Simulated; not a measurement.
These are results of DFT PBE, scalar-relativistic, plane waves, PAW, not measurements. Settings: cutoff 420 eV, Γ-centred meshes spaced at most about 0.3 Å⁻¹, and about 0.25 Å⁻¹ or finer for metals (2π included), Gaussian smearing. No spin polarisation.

These are static total energies at zero pressure.

Two relaxed structures of Ti5Si2S:

A.

```
Ti Si S
1.0
    -4.86406    4.86406    2.55190
     4.86406   -4.86406    2.55190
     4.86406    4.86406   -2.55190
Ti Si S
10 4 2
Cartesian
  2.8027 4.1294 2.5519
  4.1294 2.8027 0.0000
  2.0613 0.7346 0.0000
  0.7346 2.0613 2.5519
  2.0613 -0.7346 2.5519
  0.7346 7.6668 0.0000
  4.8641 0.0000 1.2759
  0.0000 4.8641 1.2759
  2.8027 5.5987 0.0000
  4.1294 -2.8027 2.5519
  6.4477 1.5837 0.0000
  -1.5837 3.2804 2.5519
  3.2804 1.5837 2.5519
  1.5837 3.2804 0.0000
  0.0000 0.0000 1.2759
  0.0000 0.0000 3.8278
```

B.

```
Ti Si S
1.0
     4.01351    0.00000    0.00000
     0.00000    4.01351    0.00000
     0.00000    0.00000    7.61349
Ti Si S
5 2 1
Direct
  0.00000 0.50000 0.23855
  0.50000 0.00000 0.23855
  0.00000 0.50000 0.76145
  0.50000 0.00000 0.76145
  0.00000 0.00000 0.50000
  0.50000 0.50000 0.50000
  0.50000 0.50000 0.00000
  0.00000 0.00000 0.00000
```

Question: Which form is favoured at zero pressure, and by what margin per atom?

Answer: A is lower, by 0.37 eV/atom. A has space group I4/mcm (No. 140), 15.1 Å³/atom and no gap on its mesh; B has space group P4/mmm (No. 123), 15.3 Å³/atom and no gap. In A, around Ti on a site of symmetry m lie 2 S at 2.53 Å, 2 Si at 2.59–2.62 Å, 9 Ti at 2.92–3.17 Å and 2 Si at 2.95 Å; Si has 6 Ti at 2.58–2.62 Å and 4 Ti at 2.95 Å; S is surrounded by 8 Ti at 2.53 Å and 2 S at 2.55 Å; 1 more site not described. In B, Ti on a site of symmetry 2mm is surrounded by 2 S at 2.71 Å, 4 Si at 2.71–2.83 Å and 6 Ti at 2.83–2.84 Å; Si on its first site is surrounded by 12 Ti at 2.83–2.84 Å; S has 8 Ti at 2.71 Å and 4 Si at 2.84 Å; 2 more sites not described. Both come from invented guesses. The lowest form computed isn't among them: it has space group I4/mcm (No. 140), 15.0 Å³/atom and lies 74 meV/atom below the best shown.

Cells relaxed within their symmetry can be saddle points. Some types were kept out of the candidates beforehand, so the set may lack a known form.
